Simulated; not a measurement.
# HfSi: pressure against volume per atom

Periodic Kohn-Sham DFT of a crystal at fixed atoms; pressure and stress are positive in compression; the energy is the free energy less that of spherical unpolarised free atoms; site moments are those in the method's own spheres, positive along +z. The results are calculated, by an electronic-structure code.

Cell of the first row (space group F-43m, No. 216):
```
cell vectors (Å)
   0.0000     2.9880     2.9880
   2.9880     0.0000     2.9880
   2.9880     2.9880     0.0000
atoms (fractions of the cell vectors)
Hf  0.00000  0.00000  0.00000
Si  0.25000  0.25000  0.25000
```

Settings of every row: method frozen-core PAW; functional PBE; relativity scalar; k mesh 12x12x12; filling fermi-dirac; smearing width 0.05 eV; wave cutoff 420 eV; paw set soft_2.

Atom start moment: 0 on all atoms.

Limits: no spin-orbit coupling on heavy atoms; the cell comes from a prototype or a list of computed structures and needn't be the stable phase.

Limits of some rows: small gap, it may come from the mesh (row 2, 3, 4, 5).

```csv
row,volume per atom (Å³),pressure (GPa)
1,26.676,2.811
2,27.232,1.341
3,27.788,?
4,28.344,-1.244
5,28.899,-2.376
```

Question: what pressure should row 3 give?

Worked fit of pressure. Take u = (V_r/V)^(2/3) − 1 with V_r = 27.788 Å³ an atom, which is twice the finite (Eulerian) strain; such expansions in the strain, on which the Birch-Murnaghan equation of state is built, carry the rest volume and the bulk modulus. The shown rows have u = 0.0276, 0.01357, -0.01312, -0.0258. Least squares give pressure = −0.0078 + 96.782 × u + 193.6 × u² GPa; a straight line predicts inner rows, each left out in turn, worse (root mean square 0.08 against 0.00055 GPa). All shown rows lie on it to the printed digit. The pressure vanishes at u = 0.0001, or V = 27.78 Å³ an atom, and there the bulk modulus at fixed shape and fractions is B = −V dP/dV = (2/3)(1 + u) dP/du = 64.5 GPa. The withheld row has u = 0, so the fit gives −0.0078 + 96.782 × (0) + 193.6 × (0)² = -0.008 GPa.

The calculation gave -0.007 GPa. The fit lies 0.001 GPa (14 % of the value, 0.019 % of the column's range) below it, one unit of the last digit.

Time and hardware: 5 timed runs behind this (inputs of 2 atoms) took 6.8 to 25 s of wall time each (median 7.6 s), on one thread (processor not recorded). The program was a development build.
